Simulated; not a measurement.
# Relaxing lutetium (simple cubic)

The calculation used DFT, RPBE, plane waves (420 eV) with PAW, scalar-relativistic. (PAW data from PBE, frozen cores regenerated.)

k-point mesh 10×10×10, Fermi-Dirac smearing 0.1 eV, no spin polarisation. Cell and atoms relax.

Starting structure:

```
Lu
1.0
     3.17004    0.00000    0.00000
     0.00000    3.17004    0.00000
     0.00000    0.00000    3.17004
Lu
1
Direct
  0.00000 0.00000 0.00000
```

**Question.** What cell does the relaxation end in?

**Answer.** Pm-3m with a = 3.269 Å; 34.93 Å³ per atom against 31.86 at the start (9.6 %).

**Question.** How much energy does the relaxation gain?

**Answer.** 25.1 meV per atom.

The RPBE relaxation behind this took 4.8 s of wall time on 2 threads of Arm Neoverse V2. The host was shared, so the time is rough. The program was a development build.
